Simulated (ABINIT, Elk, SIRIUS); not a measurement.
**One calculation of AgAu, 3 ways**

```xyz
2
Lattice="3.0574 0.0000 0.0000 0.0000 3.0574 0.0000 0.0000 0.0000 4.2953" Properties=species:S:1:pos:R:3 pbc="T T T"
Ag    0.0263   -0.0094   -0.0295
Au    1.5104    1.5387    2.1473
```

Atoms were shifted at random by some hundredths of an Å from the given cell, which wasn't relaxed again for these runs.

Alike in all runs: task single point; functional PBE; k mesh 9 × 9 × 6; occupations fermi-dirac, width 0.05 eV; no spin polarisation; no spin-orbit coupling. Pressure is positive in compression and, in plane waves, holds the error of the finite cutoff.

| program and potentials | plane-wave cutoff (eV) | notes | pressure (GPa) | largest force (eV/Å) |
| --- | --- | --- | --- | --- |
| ABINIT, JTH PAW PBE v2.0 | 544 | 11 valence electrons an atom on average | ? | ? |
| Elk, all-electron APW+lo, large basis | - | - | - | 0.095 |
| SIRIUS, PseudoDojo 0.4.1 PBE standard (scalar relativistic) | 1127 | 19 valence electrons an atom on average | -9.60 | 0.090 |

Q: Estimate from the other rows what the run with ABINIT, JTH PAW PBE v2.0 gave.

A: Pressure -9.39 GPa; largest force 0.091 eV/Å. The other rows, which needn't bracket it: pressure -9.60; largest force 0.090 to 0.095.

Wall time with 2 atoms in the input: PBE single point in ABINIT, 3.6 min on one thread of Arm Neoverse V1. Time covers all that its run computed. The hosts were shared with other jobs, which can slow a run.
